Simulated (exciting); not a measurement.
# RbPd (Fm-3m) in exciting: reference runs

How does RbPd come out in PBE? The cell is run as given, then over a range of volumes.

Everything below comes from runs of exciting sodium. Logs are shortened: lines on timing, memory, paths and dates and some standing lists are left out, and cuts for length are marked.

**1. The structure**

Symmetry: Fm-3m, No. 225, cubic system. Conventional cell: a = 6.194 Å, b = 6.194 Å, c = 6.194 Å, α = 90.00°, β = 90.00°, γ = 90.00°. Around Rb (site symmetry m-3m) lie 6 Pd at 3.10 Å. Pd (site symmetry m-3m) has 6 Rb at 3.10 Å as nearest neighbours.

The cell was built by a generator and needn't be a form met in nature.

**2. Single point, PBE**

input.xml reads:

```xml
<input>
  <title>RbPd</title>
  <structure speciespath="./" tshift="false">
    <crystal scale="1">
      <basevect>0.000000000000 5.852031939765 5.852031939765</basevect>
      <basevect>5.852031939765 0.000000000000 5.852031939765</basevect>
      <basevect>5.852031939765 5.852031939765 0.000000000000</basevect>
    </crystal>
    <species speciesfile="Rb.xml" rmt="2.3">
      <atom coord="0.500000000000 0.500000000000 0.500000000000"/>
    </species>
    <species speciesfile="Pd.xml" rmt="2.3">
      <atom coord="0.000000000000 0.000000000000 0.000000000000"/>
    </species>
  </structure>
  <groundstate do="fromscratch" ngridk="8 8 8" rgkmax="9" gmaxvr="14" lmaxapw="10" lmaxmat="10" lmaxvr="8" xctype="GGA_PBE" stype="Fermi Dirac" swidth="0.00183747" nempty="14" ValenceRelativity="iora*" epsengy="1e-05" epspot="1e-05" maxscl="60" tforce="true" outputlevel="normal"/>
  <properties>
    <chargedensityplot>
      <plot3d>
        <box grid="22 22 22">
          <origin coord="0 0 0"/>
          <point coord="1 0 0"/>
          <point coord="0 1 0"/>
          <point coord="0 0 1"/>
        </box>
      </plot3d>
    </chargedensityplot>
    <elfplot>
      <plot3d>
        <box grid="22 22 22">
          <origin coord="0 0 0"/>
          <point coord="1 0 0"/>
          <point coord="0 1 0"/>
          <point coord="0 0 1"/>
        </box>
      </plot3d>
    </elfplot>
    <exccplot>
      <plot3d>
        <box grid="22 22 22">
          <origin coord="0 0 0"/>
          <point coord="1 0 0"/>
          <point coord="0 1 0"/>
          <point coord="0 0 1"/>
        </box>
      </plot3d>
    </exccplot>
  </properties>
</input>
```

Potentials or basis: all-electron LAPW+lo, shipped species files, valence relativity iora*.

Started as:

```
> OMP_NUM_THREADS=1 exciting_smp
```

INFO.OUT:

```text
================================================================================
EXCITING SODIUM started
[... 10 lines left out ...]

 Lattice vectors (cartesian) :
      0.0000000000      5.8520319398      5.8520319398
      5.8520319398      0.0000000000      5.8520319398
      5.8520319398      5.8520319398      0.0000000000

 Reciprocal lattice vectors (cartesian) :
     -0.5368379199      0.5368379199      0.5368379199
      0.5368379199     -0.5368379199      0.5368379199
      0.5368379199      0.5368379199     -0.5368379199

 Unit cell volume                           :     400.8206232886
 Brillouin zone volume                      :       0.6188559147

 Species :    1 (Rb)
     parameters loaded from                 :    Rb.xml
     name                                   :    rubidium
     nuclear charge                         :     -37.00000000
     electronic charge                      :      37.00000000
     atomic mass                            :  155798.26850000
     muffin-tin radius                      :       2.30000000
     # of radial points in muffin-tin       :     400

     atomic positions (lattice) :
       1 :   0.50000000  0.50000000  0.50000000

 Species :    2 (Pd)
     parameters loaded from                 :    Pd.xml
     name                                   :    palladium
     nuclear charge                         :     -46.00000000
     electronic charge                      :      46.00000000
     atomic mass                            :  193991.79260000
     muffin-tin radius                      :       2.30000000
     # of radial points in muffin-tin       :     350

     atomic positions (lattice) :
       1 :   0.00000000  0.00000000  0.00000000

 Total number of atoms per unit cell        :       2

 Spin treatment                             :    spin-unpolarised

 Number of Bravais lattice symmetries       :      48
 Number of crystal symmetries               :      48

 k-point grid                               :       8    8    8
 Total number of k-points                   :      29
 k-point set is reduced with crystal symmetries

 R^MT_min * |G+k|_max (rgkmax)              :       9.00000000
 Species with R^MT_min                      :       1 (Rb)
 Maximum |G+k| for APW functions            :       3.91304348
 Maximum |G| for potential and density      :      14.00000000

 G-vector grid sizes                        :      40    40    40
 Total number of G-vectors                  :   18643

 Maximum angular momentum used for
     APW functions                          :      10
     computing H and O matrix elements      :      10
     potential and density                  :       8
     inner part of muffin-tin               :       2

 Total nuclear charge                       :     -83.00000000
 Total electronic charge                    :      83.00000000
 Total core charge                          :      56.00000000
 Total valence charge                       :      27.00000000

 Number of empty states                     :      14
 Total number of valence states             :      28

 Maximum Hamiltonian size                   :     437
 Maximum number of plane-waves              :     416
 Total number of local-orbitals             :      21

 Exchange-correlation type                  :      20
     Perdew-Burke-Ernzerhof, Phys. Rev. Lett. 77, 3865 (1996)
     Generalised gradient approximation (GGA)

[... 20 lines left out ...]
+ SCF iteration number :    1                                                  +
++++++++++++++++++++++++++++++++++++++++++++++++++++++++++++++++++++++++++++++++
 Total energy                               :     -8016.89936046
 _______________________________________________________________
 Fermi energy                               :         0.17878262
 Kinetic energy                             :      8344.29603763
 Coulomb energy                             :    -16116.41796043
 Exchange energy                            :      -240.51944975
 Correlation energy                         :        -4.25798790

 DOS at Fermi energy (states/Ha/cell)       :        55.18669390

 Electron charges :
     core                                   :        56.00000000
     core leakage                           :         0.00049124
     valence                                :        27.00000000
     interstitial                           :         4.05750926
     charge in muffin-tin spheres :
                  atom     1    Rb          :        34.90509017
                  atom     2    Pd          :        44.03740057
     total charge in muffin-tins            :        78.94249074
     total charge                           :        83.00000000

++++++++++++++++++++++++++++++++++++++++++++++++++++++++++++++++++++++++++++++++
+ SCF iteration number :    2                                                  +
++++++++++++++++++++++++++++++++++++++++++++++++++++++++++++++++++++++++++++++++
 Total energy                               :     -8030.68465179
 _______________________________________________________________
 Fermi energy                               :         0.16845785
 Kinetic energy                             :      8335.77479206
 Coulomb energy                             :    -16121.25554194
 Exchange energy                            :      -240.94133669
 Correlation energy                         :        -4.26256521

 DOS at Fermi energy (states/Ha/cell)       :        51.76090000

 Electron charges :
     core                                   :        56.00000000
     core leakage                           :         0.00049156
     valence                                :        27.00000000
     interstitial                           :         3.72030425
     charge in muffin-tin spheres :
                  atom     1    Rb          :        34.85386956
                  atom     2    Pd          :        44.42582618
     total charge in muffin-tins            :        79.27969575
     total charge                           :        83.00000000
[... 354 lines left out ...]
++++++++++++++++++++++++++++++++++++++++++++++++++++++++++++++++++++++++++++++++
+ SCF iteration number :   15                                                  +
++++++++++++++++++++++++++++++++++++++++++++++++++++++++++++++++++++++++++++++++
 Total energy                               :     -8028.47856910
 _______________________________________________________________
 Fermi energy                               :         0.17011814
 Kinetic energy                             :      8336.61579769
 Coulomb energy                             :    -16119.95140260
 Exchange energy                            :      -240.88110063
 Correlation energy                         :        -4.26186355

 DOS at Fermi energy (states/Ha/cell)       :        51.57588093

 Electron charges :
     core                                   :        56.00000000
     core leakage                           :         0.00048878
     valence                                :        27.00000000
     interstitial                           :         3.74526581
     charge in muffin-tin spheres :
                  atom     1    Rb          :        34.88139946
                  atom     2    Pd          :        44.37333473
     total charge in muffin-tins            :        79.25473419
     total charge                           :        83.00000000

 RMS change in effective potential (target) :  0.670283E-08  ( 0.100000E-04)
 Absolute change in total energy   (target) :  0.116281E-06  ( 0.100000E-04)
 Charge distance                   (target) :  0.628597E-09  ( 0.100000E-04)
 Abs. change in max-nonIBS-force   (target) :   0.00000      ( 0.500000E-04)

++++++++++++++++++++++++++++++++++++++++++++++++++++++++++++++++++++++++++++++++
| Convergency criteria checked for the last 2 iterations                       +
| Convergence targets achieved. Performing final SCF iteration                 +
++++++++++++++++++++++++++++++++++++++++++++++++++++++++++++++++++++++++++++++++
 Total energy                               :     -8028.47856943
 _______________________________________________________________
 Fermi energy                               :         0.17011814
 Kinetic energy                             :      8336.61579756
 Coulomb energy                             :    -16119.95140280
 Exchange energy                            :      -240.88110064
 Correlation energy                         :        -4.26186355

 DOS at Fermi energy (states/Ha/cell)       :        51.57588148

 Electron charges :
     core                                   :        56.00000000
     core leakage                           :         0.00048878
     valence                                :        27.00000000
     interstitial                           :         3.74526581
     charge in muffin-tin spheres :
                  atom     1    Rb          :        34.88139946
                  atom     2    Pd          :        44.37333474
     total charge in muffin-tins            :        79.25473419
     total charge                           :        83.00000000

++++++++++++++++++++++++++++++++++++++++++++++++++++++++++++++++++++++++++++++++
+ Self-consistent loop stopped                                                 +
++++++++++++++++++++++++++++++++++++++++++++++++++++++++++++++++++++++++++++++++
 STATE.OUT is written

--------------------------------------------------------------------------------
- Writing atomic positions and forces                                          -
--------------------------------------------------------------------------------

 Atomic positions (lattice) :
 atom     1  Rb  :     0.50000000    0.50000000    0.50000000
 atom     2  Pd  :     0.00000000    0.00000000    0.00000000

 Total atomic forces including IBS (cartesian) :
 atom     1  Rb  :     0.00000000   -0.00000000    0.00000000
 atom     2  Pd  :    -0.00000000    0.00000000    0.00000000

 Atomic force components including IBS (cartesian) :
 atom     1  Rb  :     0.00000000   -0.00000000    0.00000000   HF force
                 :     0.00000000   -0.00000000    0.00000000   core correction
                 :    -0.00000000   -0.00000000    0.00000000   IBS correction
 atom     2  Pd  :    -0.00000000    0.00000000   -0.00000000   HF force
                 :    -0.00000000    0.00000000   -0.00000000   core correction
                 :     0.00000000    0.00000000   -0.00000000   IBS correction

********************************************************************************
[... 7 lines left out ...]
| EXCITING SODIUM stopped                                                      =
================================================================================
```

It took 2.5 min on 1 thread of Arm Neoverse V2, shared host; peak memory 0.15 GiB.

Results:

```yaml
Free_energy: -218466.0461 eV
Band_gap_on_the_k_mesh: none (metal or under the smearing width)
All_electrons_inside_the_program's_atomic_spheres: Rb 34.88; Pd 44.37 (radii Rb 2.3, Pd 2.3 bohr)
```

Caveat: the log's total energy holds no entropy term; the free energy is that total less TS from the occupations.

(Part 1 of 2 ends here.)
